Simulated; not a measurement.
# Sn3S5: from a guess to a relaxed structure

Method: DFT PBE, scalar-relativistic, plane waves, PAW. Cutoff 420 eV, Gaussian smearing, Γ-centred meshes. Cell and atoms relax first on a coarse mesh, the cell is then made exact in the group found at 0.06 to 0.08 Å, and last on a converged mesh; the steps can't lower the symmetry of their start. No spin polarisation.

Recipe of this trial structure of Sn3S5: random cell by space group and Wyckoff sites (R-3m, No. 166). Its size is a rough estimate.

```cif
data_structure
_symmetry_space_group_name_H-M 'R-3m:H'
_symmetry_Int_Tables_number 166
_cell_length_a 7.5920
_cell_length_b 7.5920
_cell_length_c 12.3033
_cell_angle_alpha 90.000
_cell_angle_beta 90.000
_cell_angle_gamma 120.000
_cell_volume 614.13
loop_
_atom_site_label
_atom_site_type_symbol
_atom_site_symmetry_multiplicity
_atom_site_Wyckoff_symbol
_atom_site_fract_x
_atom_site_fract_y
_atom_site_fract_z
_atom_site_occupancy
Sn1 Sn 9 e 0.16667 0.33333 0.33333 1
S1 S 9 d 0.16667 0.33333 0.83333 1
S2 S 3 a 0.00000 0.00000 0.00000 1
S3 S 3 b 0.33333 0.66667 0.16667 1
```

The zero of energy is the elements' standard structures at the same level; no fitted shifts are applied. The references include grey tin.

Q: Describe the relaxed structure.

A: The symmetry goes from R-3m (No. 166) to Pm-3m (No. 221). The volume per atom shrinks by 10.7 %, from 25.6 to 22.9 Å³. The shortest distance goes from 3.00 Å (Sn–S and S–S) to 2.84 Å (Sn–S and S–S). The end is written in a standard setting, so origin, axes and order of atoms can differ from the start's. Conventional cell: a = 5.676 Å. Sn is surrounded by 6 S at 2.84 Å; S on a site of symmetry 4/mmm has 2 S at 2.84 Å and 4 Sn at 2.84 Å; S on a site of symmetry m-3m is surrounded by 6 S at 2.84 Å; around S on a second site of symmetry m-3m lie 6 Sn at 2.84 Å.

```cif
data_structure
_symmetry_space_group_name_H-M 'Pm-3m'
_symmetry_Int_Tables_number 221
_cell_length_a 5.6763
_cell_length_b 5.6763
_cell_length_c 5.6763
_cell_angle_alpha 90.000
_cell_angle_beta 90.000
_cell_angle_gamma 90.000
_cell_volume 182.89
loop_
_atom_site_label
_atom_site_type_symbol
_atom_site_symmetry_multiplicity
_atom_site_Wyckoff_symbol
_atom_site_fract_x
_atom_site_fract_y
_atom_site_fract_z
_atom_site_occupancy
Sn1 Sn 3 c 0.50000 0.00000 0.50000 1
S1 S 3 d 0.00000 0.50000 0.00000 1
S2 S 1 a 0.00000 0.00000 0.00000 1
S3 S 1 b 0.50000 0.50000 0.50000 1
```

Q: Give its energy and gap.

A:

* Formation energy: −0.09 eV/atom
* Gap on the 6×6×6 mesh of the 8-atom cell: 0 eV (a metal)

The last run used Gaussian smearing of 0.10 eV. The reference form of S is held partly by dispersion forces, which this level lacks. A structure relaxed within its symmetry needn't be a true minimum. Another cell of the same search, in P1, lies 39 meV/atom lower, so this cell isn't the stable form at this level.

Run times: 3 of the runs behind this (PBE cell relaxation; inputs of 8 atoms) needed 22 s to 2.6 min of wall time each, on 1 to 4 threads of Intel Xeon Platinum 8259CL (Skylake/Cascade Lake). Launch command of the longest: `dft run input.yaml --threads 4 --pin off --max-ram 10240MiB --backend cpu --events-out ev --progress --plain --runs-dir out`. The hosts were shared, and the program was a development build.
